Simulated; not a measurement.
# Ti2AlN: the cost of one run

Program: an electronic-structure code, driven from Python. Level of theory: DFT PBEsol, all-electron LAPW. These are calculated values, not measurements.

**1. Starting point**

It takes space group P6_3/mmc (No. 194, hexagonal). The conventional cell has a = 2.980 Å, b = 2.980 Å, c = 13.624 Å, α = 90.00°, β = 90.00°, γ = 120.00°. Ti (site symmetry 3m) has 3 N at 2.08 Å in its first shell of neighbours. Al (site symmetry -6m2) has 6 Ti at 2.82 Å and 6 Al at 2.98 Å in its first shell of neighbours. Around N (site symmetry -3m) lie 6 Ti at 2.08 Å.

POSCAR, read by the script:

```text
Ti2AlN
1.0
   2.98003111    0.00000000    0.00000000
  -1.49001555    2.58078264    0.00000000
   0.00000000    0.00000000   13.62440329
Ti Al N
4 2 2
Direct
   0.33333333    0.66666667    0.08584332
   0.66666667    0.33333333    0.58584332
   0.66666667    0.33333333    0.91415668
   0.33333333    0.66666667    0.41415668
   0.33333333    0.66666667    0.75000000
   0.66666667    0.33333333    0.25000000
   0.00000000    0.00000000    0.00000000
   0.00000000    0.00000000    0.50000000
```

**2. Script**

File run_lapw.py:

```python
from collections import Counter

import dft as az
from ase.io import read

MESH = (11, 11, 3)
XC = "PBEsol"
FILLING = "cold"


def main() -> None:
    atoms = read("POSCAR", format="vasp")
    xtal = az.Crystal.from_ase(atoms)

    job = (
        xtal.calculation()
        .kpoints(*MESH)
        .functional(XC)
        .occupations(FILLING)
        .pseudopotentials("all_electron", lapw=True, basis_error=0.0005)
        .band_table()
    )
    history = []
    out = job.session().plan().execute(on_event=lambda event: history.append(event["data"]["dr2_ev"]) if event["event"] == "scf_iter" else None)
    rep = out.report
    print("density residual by iteration (eV):", " ".join(f"{value:.1e}" for value in history[:40]))

    n_atoms = len(rep["lattice"]["sites"])
    print("F =", round(rep["free_energy_ev"], 4), "eV for", n_atoms, "atoms")
    print("E(sigma -> 0) =", round(rep["energy_sigma0_ev"], 4), "eV, TS =", round(rep["entropy_ts_ev"], 5), "eV")
    print("closed by", rep["closed_by"], "after", rep["n_iterations"], "iterations")

    told = Counter((n["data"]["severity"], n["data"]["kind"]) for n in out.notices if n["event"] == "notice")
    for (severity, kind), count in sorted(told.items()):
        print(f"{severity:8s} {kind} x{count}")

    edges = rep.get("band_edges_ev")
    if edges:
        print(f"band edges on the mesh: {edges[0]:.3f} and {edges[1]:.3f} eV, gap {edges[1] - edges[0]:.3f} eV")
    else:
        print("no band edges reported (a metal, or a gap too narrow for this smearing); Fermi level", round(rep["fermi_energy_ev"], 3), "eV")

    errors = rep["lapw_basis_errors"]
    print(f"estimated basis error {1000 * errors['total_ev_per_atom']:.3f} meV/atom, target {1000 * errors['basis_error_target_ev_per_atom']:.3f}")
    for sphere in errors["spheres"]:
        print(f"  {sphere['species']:2s} muffin-tin radius {sphere['muffin_tin_radius_ang']:.3f} A, core shells {sphere['core_shells']}")


if __name__ == "__main__":
    main()
```

**3. The calls as engine input**

The package turns the script's settings into the engine's input:

```yaml
crystal:
  lattice:
    - [2.98003111, 0.0, 0.0]
    - [-1.49001555, 2.58078264, 0.0]
    - [0.0, 0.0, 13.62440329]
  atoms:
    - { symbol: Ti, position: [0.33333333, 0.66666667, 0.08584332] }
    - { symbol: Ti, position: [0.66666667, 0.33333333, 0.58584332] }
    - { symbol: Ti, position: [0.66666667, 0.33333333, 0.91415668] }
    - { symbol: Ti, position: [0.33333333, 0.66666667, 0.41415668] }
    - { symbol: Al, position: [0.33333333, 0.66666667, 0.7499999999999999] }
    - { symbol: Al, position: [0.66666667, 0.33333333, 0.25] }
    - { symbol: "N", position: [0.0, 0.0, 0.0] }
    - { symbol: "N", position: [0.0, 0.0, 0.5] }
kpoints:
  mp_grid:
    grid: [11, 11, 3]
hamiltonian:
  xc: pbesol
  pseudopotentials:
    kind: all_electron
    lapw:
      basis_error: 0.0005
scf:
  occupations:
    method: cold
output:
  eigenvalues: true
```

**4. The run**

Command:

```bash
python run_lapw.py
```

Q: Estimate wall time and peak memory on 1 thread of Arm Neoverse V1, shared host.

About 2.4 min, with a peak of 1.1 GiB.
